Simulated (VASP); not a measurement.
# 2H-MoTe2 monolayer and its bilayer, part 3 of 8

What are the lattice, gap and band positions of 2H-MoTe2 monolayer, and what does a second sheet change?

VASP 6.6.1, plane waves and PAW; the level of theory is named at each step.

So far, gap on the k-mesh (eV): step 2 (relaxing the monolayer) 1.17.

**4. Vacuum level and density of states**

Level of this step: r2SCAN with rVV10, no spin polarisation; plane waves and PAW (Mo, Te) (VASP).

A static run writes the electrostatic potential without exchange and correlation (LVHAR), which is flat in the vacuum and gives the level to count from. The dipole correction cancels the field that unlike faces would set up across the vacuum.

Input file INCAR:

```
SYSTEM = Te2Mo
PREC = Normal
ENCUT = 350
EDIFF = 1E-06
NELM = 120
ISMEAR = 0
SIGMA = 0.03
LREAL = .FALSE.
ALGO = Normal
METAGGA = R2SCAN
LUSE_VDW = .TRUE.
IVDW_NL = 2
BPARAM = 11.95
CPARAM = 0.0093
LASPH = .TRUE.
NBANDS = 15
LORBIT = 11
LWAVE = .FALSE.
LCHARG = .TRUE.
IDIPOL = 3
LDIPOL = .TRUE.
DIPOL = 0.5 0.5 0.5
LVHAR = .TRUE.
LVACPOTAV = .TRUE.
NEDOS = 1500
LELF = .TRUE.
```

Input file POSCAR:

```
Te2Mo
1.0
    3.5382697303      0.0000000000      0.0000000000
   -1.7691348651      3.0642314718      0.0000000000
    0.0000000000      0.0000000000     22.0000000000
Mo Te
1 2
Direct
    0.3333333333      0.6666666667      0.5000000000
    0.6666666667      0.3333333333      0.4183914073
    0.6666666667      0.3333333333      0.5816085927
```

Input file KPOINTS:

```
Automatic mesh
0
Gamma
12 12 1
0 0 0
```

Input file KPOINTS_OPT:

```
Line mode
14
Line-mode
Reciprocal
  0.00000000   0.00000000   0.00000000 GAMMA
  0.50000000   0.00000000   0.00000000 M

  0.50000000   0.00000000   0.00000000 M
  0.33333333   0.33333333   0.00000000 K

  0.33333333   0.33333333   0.00000000 K
  0.00000000   0.00000000   0.00000000 GAMMA
```

PAW data sets: Mo and Te (PBE family, release 64).

On the command line:

```sh
> mpirun -np 4 vasp_std
```

The program printed:

```text
[banner, memory and clock lines left out]
running    4 mpi-ranks, on    1 nodes
 distrk:  each k-point on    4 cores,    1 groups
 distr:  one band on    1 cores,    4 groups

 POSCAR found type information on POSCAR MoTe
 POSCAR found :  2 types and       3 ions
 [... a notice as in an earlier step ...]

 [... a notice as in an earlier step ...]

 LDA part: xc-table for (None), standard interpolation
|                                                                             |
|           W    W    AA    RRRRR   N    N  II  N    N   GGGG   !!!           |
|           W    W   A  A   R    R  NN   N  II  NN   N  G    G  !!!           |
|           W    W  A    A  R    R  N N  N  II  N N  N  G       !!!           |
|           W WW W  AAAAAA  RRRRR   N  N N  II  N  N N  G  GGG   !            |
|           WW  WW  A    A  R   R   N   NN  II  N   NN  G    G                |
|           W    W  A    A  R    R  N    N  II  N    N   GGGG   !!!           |
|                                                                             |
|     The number of bands has been changed from the values supplied in        |
|     The orbitals not found in the WAVECAR file will be initialized with     |
|     random numbers, which is usually adequate. For correlated               |
|     calculations, however, you should redo the groundstate calculation.     |
|     I found NBANDS = 15. Now, NBANDS = 16.                                  |
|                                                                             |

 POSCAR, INCAR and KPOINTS ok, starting setup
 FFT: planning ... GRIDC
 FFT: planning ... GRID_SOFT
 FFT: planning ... GRID
 WAVECAR not read
 entering main loop
       N       E                     dE             d eps       ncg     rms          rms(c)
Total rVV10 correction in eV:      0.6620142    29.8997761
DAV:   1     0.334769236034E+02    0.33477E+02   -0.47799E+03   608   0.601E+02
DAV:   2    -0.711836354689E+02   -0.10466E+03   -0.97118E+02   904   0.129E+02
DAV:   3    -0.796319281611E+02   -0.84483E+01   -0.83543E+01   824   0.450E+01
DAV:   4    -0.798075747302E+02   -0.17565E+00   -0.17547E+00   792   0.810E+00
DAV:   5    -0.798110855902E+02   -0.35109E-02   -0.35108E-02   976   0.108E+00    0.159E+01
Total rVV10 correction in eV:      0.6545949    29.9002439
DAV:   6    -0.774624635572E+02    0.23486E+01   -0.38097E+00   768   0.119E+01    0.824E+00
Total rVV10 correction in eV:      0.6503221    29.9041247
DAV:   7    -0.773576005343E+02    0.10486E+00   -0.29939E+00   768   0.124E+01    0.594E+00
Total rVV10 correction in eV:      0.6495670    29.9038217
DAV:   8    -0.771051287334E+02    0.25247E+00   -0.47119E-01   760   0.519E+00    0.830E-01
Total rVV10 correction in eV:      0.6508214    29.9037417
DAV:   9    -0.771256551165E+02   -0.20526E-01   -0.64552E-02   728   0.154E+00    0.453E-01
Total rVV10 correction in eV:      0.6523082    29.9034272
DAV:  10    -0.771261514136E+02   -0.49630E-03   -0.22630E-03   752   0.353E-01    0.254E-01
Total rVV10 correction in eV:      0.6543082    29.9028050
DAV:  11    -0.771274129710E+02   -0.12616E-02   -0.14192E-03   680   0.242E-01    0.151E-01
Total rVV10 correction in eV:      0.6545897    29.9024818
DAV:  12    -0.771277846482E+02   -0.37168E-03   -0.96139E-05   712   0.644E-02    0.670E-02
Total rVV10 correction in eV:      0.6560669    29.9014222
DAV:  13    -0.771289959475E+02   -0.12113E-02   -0.80311E-04   616   0.159E-01    0.485E-02
Total rVV10 correction in eV:      0.6561773    29.9011552
DAV:  14    -0.771291463728E+02   -0.15043E-03   -0.30590E-05   736   0.351E-02    0.182E-02
Total rVV10 correction in eV:      0.6568970    29.9003711
DAV:  15    -0.771295946287E+02   -0.44826E-03   -0.18324E-04   648   0.822E-02    0.160E-02
Total rVV10 correction in eV:      0.6570617    29.9001756
DAV:  16    -0.771297079095E+02   -0.11328E-03   -0.18429E-05   728   0.255E-02    0.100E-02
Total rVV10 correction in eV:      0.6572274    29.8999265
DAV:  17    -0.771298815178E+02   -0.17361E-03   -0.43573E-05   696   0.303E-02    0.318E-03
Total rVV10 correction in eV:      0.6572485    29.8998338
DAV:  18    -0.771299462522E+02   -0.64734E-04   -0.14556E-05   752   0.173E-02    0.447E-03
Total rVV10 correction in eV:      0.6572509    29.8997935
DAV:  19    -0.771299690229E+02   -0.22771E-04   -0.36150E-06   728   0.907E-03    0.116E-03
Total rVV10 correction in eV:      0.6572486    29.8997827
DAV:  20    -0.771299731037E+02   -0.40808E-05   -0.33500E-07   680   0.355E-03    0.708E-04
Total rVV10 correction in eV:      0.6572463    29.8997773
DAV:  21    -0.771299751996E+02   -0.20959E-05   -0.19151E-07   536   0.362E-03    0.140E-04
Total rVV10 correction in eV:      0.6572456    29.8997772
DAV:  22    -0.771299752949E+02   -0.95310E-07   -0.71456E-08   520   0.244E-03
|                                                                             |
|           W    W    AA    RRRRR   N    N  II  N    N   GGGG   !!!           |
|           W    W   A  A   R    R  NN   N  II  NN   N  G    G  !!!           |
|           W    W  A    A  R    R  N N  N  II  N N  N  G       !!!           |
|           W WW W  AAAAAA  RRRRR   N  N N  II  N  N N  G  GGG   !            |
|           WW  WW  A    A  R   R   N   NN  II  N   NN  G    G                |
|           W    W  A    A  R    R  N    N  II  N    N   GGGG   !!!           |
|                                                                             |
|     Did not find any points to average over, which means that no vacuum     |
|     field-free region was found. Please increase the size of  your cell     |
|     in the dimension of the dipole correction to obtain accurate            |
|     workfunction values.                                                    |
|                                                                             |

Total rVV10 correction in eV:      0.6572444    29.8997785
Total rVV10 correction in eV:      0.6572448    29.8997776
   1 F= -.77129975E+02 E0= -.77129975E+02  d E =-.762388E-11
 Start KPOINTS_OPT (optional k-point list driver)
k-point batch [1-19\42]
       N       E                     dE             ncg
DAV:   1     0.100991856773E+03   -0.55511E+04      608
DAV:   2    -0.183562091878E+04   -0.19366E+04      952
DAV:   3    -0.200073804085E+04   -0.16512E+03      808
DAV:   4    -0.200442149379E+04   -0.36835E+01      816
DAV:   5    -0.200447769044E+04   -0.56197E-01      944
DAV:   6    -0.200447900023E+04   -0.13098E-02      888
DAV:   7    -0.200447902572E+04   -0.25481E-04      912
DAV:   8    -0.200447902633E+04   -0.61904E-06      648
[...]
k-point batch [39-42\42]
       N       E                     dE             ncg
DAV:   1     0.644373463023E+04   -0.11352E+03      128
DAV:   2     0.608881433333E+04   -0.35492E+03      168
DAV:   3     0.605049026229E+04   -0.38324E+02      192
DAV:   4     0.604955152453E+04   -0.93874E+00      160
DAV:   5     0.604953704579E+04   -0.14479E-01      184
DAV:   6     0.604953664916E+04   -0.39662E-03      176
DAV:   7     0.604953663713E+04   -0.12031E-04      200
DAV:   8     0.604953663682E+04   -0.30836E-06      120
```

It took 84 s on 4 MPI ranks of AMD EPYC 7R43, shared host; peak memory 0.63 GiB.

Parts of OUTCAR (step 4):

```text
The static configuration has the point symmetry D_3h.

 Found     19 irreducible k-points:

   k-points           NKPTS =     19   k-points in BZ     NKDIM =     19   number of bands    NBANDS=     16

   NELECT =      18.0000    total number of electrons

 E-fermi :  -1.2591

 k-point     1 :       0.0000    0.0000    0.0000
  band No.  band energies     occupation
    ...
      5      -3.1890      2.00000
      6      -3.1890      2.00000
      7      -2.3659      2.00000
      8      -2.3659      2.00000
      9      -1.8644      2.00000
     10       1.8879      0.00000
     11       1.8879      0.00000
     12       2.1820      0.00000
     13       2.1820      0.00000
     14       3.3061      0.00000
    ...

 k-point     2 :       0.0833    0.0000    0.0000
  band No.  band energies     occupation
    ...
      5      -3.4044      2.00000
      6      -3.1067      2.00000
      7      -2.5001      2.00000
      8      -2.2649      2.00000
      9      -1.8754      2.00000
     10       1.5097      0.00000
     11       1.6412      0.00000
     12       1.9625      0.00000
     13       1.9731      0.00000
     14       3.4545      0.00000
    ...

  Total       -0.0051983     -0.0051983     -0.0929415     -0.0000000      0.0000000      0.0000000
  in kB       -0.0349167     -0.0349167     -0.6242884     -0.0000000      0.0000000      0.0000000
  external PRESSURE =      -0.2313739 kB  Pullay stress =       0.0000000 kB

 POSITION                                       TOTAL-FORCE (eV/Angst)
 -----------------------------------------------------------------------------------
     -0.00000      2.04282     11.00000        -0.000000      0.000000      0.000000
      1.76913      1.02141      9.20461         0.000000      0.000000      0.007759
      1.76913      1.02141     12.79539         0.000000     -0.000000     -0.007759
 -----------------------------------------------------------------------------------
    total drift:                                0.000001     -0.000000      0.000000

  FREE ENERGIE OF THE ION-ELECTRON SYSTEM (eV)
  ---------------------------------------------------
  free  energy   TOTEN  =       -77.1299752949 eV

  energy  without entropy=      -77.1299752949  energy(sigma->0) =      -77.12997529

 vacuum level on the upper side and lower side of the slab         3.695         3.695

[... 10 parts as in an earlier step ...]

[... 4 further parts left out ...]
```

Numbers from this step:

- Fermi energy: -1.259 eV
- least gap on mesh and path: 1.172 eV
- least direct gap on mesh and path: 1.172 eV
- vacuum levels: 3.695, 3.695 eV
- ionisation potentials of the upper and lower face: 5.079, 5.079 eV
- electron affinities of the upper and lower face: 3.907, 3.907 eV

Electronic bands along the path, in eV, zero at the valence-band top; v1 is the highest filled band, c1 the lowest empty one:

| point | v4 | v3 | v2 | v1 | c1 | c2 | c3 | c4 |
| --- | --- | --- | --- | --- | --- | --- | --- | --- |
| Γ | -1.81 | -0.98 | -0.98 | -0.48 | 3.27 | 3.27 | 3.57 | 3.57 |
| 0.54 of the way | -1.92 | -1.32 | -1.07 | -0.88 | 1.62 | 2.18 | 2.52 | 3.75 |
| M | -2.48 | -1.75 | -0.79 | -0.40 | 1.49 | 1.87 | 3.58 | 3.88 |
| 0.46 of the way | -2.83 | -2.09 | -1.73 | -0.23 | 1.49 | 2.09 | 2.71 | 3.91 |
| K | -3.14 | -3.13 | -1.86 | 0.00 | 1.17 | 2.04 | 2.68 | 4.35 |
| 0.46 of the way | -2.76 | -1.74 | -0.99 | -0.59 | 1.39 | 1.90 | 2.20 | 3.68 |
| Γ | -1.81 | -0.98 | -0.98 | -0.48 | 3.27 | 3.27 | 3.57 | 3.57 |

Of the projections kept (Mo, Te), the largest for each band there; the rest of the weight can lie on other orbitals:

| point | v4 | v3 | v2 | v1 | c1 | c2 | c3 | c4 |
| --- | --- | --- | --- | --- | --- | --- | --- | --- |
| Γ | Mo 0.79 | Mo 0.78 | Mo 0.78 | Mo 0.87 | Te 0.72 | Te 0.72 | Te 0.68 | Te 0.68 |
| M | Mo 0.65 | Te 0.59 | Mo 0.76 | Te 0.73 | Mo 0.94 | Mo 0.94 | Mo 0.61 | Mo 0.55 |
| K | Te 0.83 | Te 0.61 | Te 0.52 | Mo 0.89 | Mo 0.94 | Mo 0.78 | Mo 0.85 | Mo 0.67 |
| Γ | Mo 0.79 | Mo 0.78 | Mo 0.78 | Mo 0.87 | Te 0.72 | Te 0.72 | Te 0.68 | Te 0.68 |

Zero at the Fermi level. Planar average of the electrostatic potential against height:

height (Å), planar average of the electrostatic potential (eV) and a bar from the least value:
```
        0        5.0 ##############################
        1        5.0 ##############################
        2        5.0 ##############################
        3        5.0 ##############################
        4        5.0 ##############################
        5        5.0 ##############################
        6        4.9 ##############################
        7        4.8 ##############################
        8        2.7 ###########################
        9      -16.8 
       10       -5.7 ###############
       11       -6.0 ###############
       12       -5.7 ###############
       13      -16.8 
       14        2.7 ###########################
       15        4.8 ##############################
       16        4.9 ##############################
       17        5.0 ##############################
       18        5.0 ##############################
       19        5.0 ##############################
       20        5.0 ##############################
       21        5.0 ##############################
```

Density of states in the PAW spheres, an atom over height of the layer and energy from the Fermi level.

Ten even steps from '_' (0.00 states/eV) to '@' (1.94 states/eV), each cell a mean:
```
______
______
__++__
::@@::
::==::
--##--
::**::
..--..
::++::
::--::
::==::
..::..
__..__
::--::
..::..
__..__
______
______
______
______
______
______
```
Columns: height of the layer (Å) from 9.2 to 12.8; rows upwards: energy from the Fermi level (eV) from -7.9 to 0.5.

Valence density in the ca plane at fractional y = 0.333, with atoms of Te within 0.2 Å of it. It is the smooth field of the valence electrons, not physical close to the nuclei.

Ten even steps from '0' (-0.32 e/Å³) to '9' (0.53 e/Å³), each cell a mean:
```
33333333333333345689998766689998654333333333
33333333333333346897699766799679964433333333
33333333333333446981069765796017964433333333
33333333333333446994279766797338964433333333
33333333333333345799999766789999754333333333
33333333333333344578887666678887544333333333
33333333333333334455666667666655443333333333
33333333333333334445555677655554443333333333
33333333333333334456776666667765543333333333
```
Columns run along c (16.0 Å, from fractional 0.10 to 0.82 of the cell), rows up along a (3.5 Å). Atoms in or near the plane, at fractional coordinates: Te at (0.42, 0.67), Te at (0.58, 0.67).

ELF in the ca plane at fractional y = 0.333, with atoms of Te within 0.2 Å of it. It is the smooth field of the valence electrons, not physical close to the nuclei.

Ten even steps from '0' (0.00) to '9' (0.94), each cell a mean:
```
00000000000002578998887522478889987521000000
00000000000025799998777632577789999752100000
00000000001126899997567532576569999863110000
00000000001125799997677532577679999863100000
00000000000123689998888532578889998643100000
00000000000001246788776322367788765210010000
00000000000000001234443111124443211000000000
00000000000000000112332111113322100000000000
00000000000000124566664211246666542100000000
```
Columns run along c (16.0 Å, from fractional 0.10 to 0.82 of the cell), rows up along a (3.5 Å). Atoms in or near the plane, at fractional coordinates: Te at (0.42, 0.67), Te at (0.58, 0.67).

The map of layer states is cut here 0.5 eV above the Fermi level, so it leaves out the states above that.

The vacuum level lies 5.08 eV above the highest filled level at the upper face; both faces agree, as the slab has next to no dipole.

The program found no field-free point at its default tolerance, but its printed level agrees with the flat part of the planar average.

[end of part 3 of 8]

[Lines on the potential files, build, host, timing and source positions are cut from VASP's logs without a mark.]

[Logs are printed without paths, hosts, clocks, repeated set-up lines and the standing remarks that a program may print on its own settings, such as how far it seeks lower states.]

[Hosts, paths, dates, database ids (printed as entryN), source tags and the programs' standing remarks are cut or masked in the printed files.]

[Runs that stopped without an error message from VASP are left out.]

[In band tables of VASP the shares of atoms and orbitals are scaled to a sum of 1 inside the atoms' spheres.]
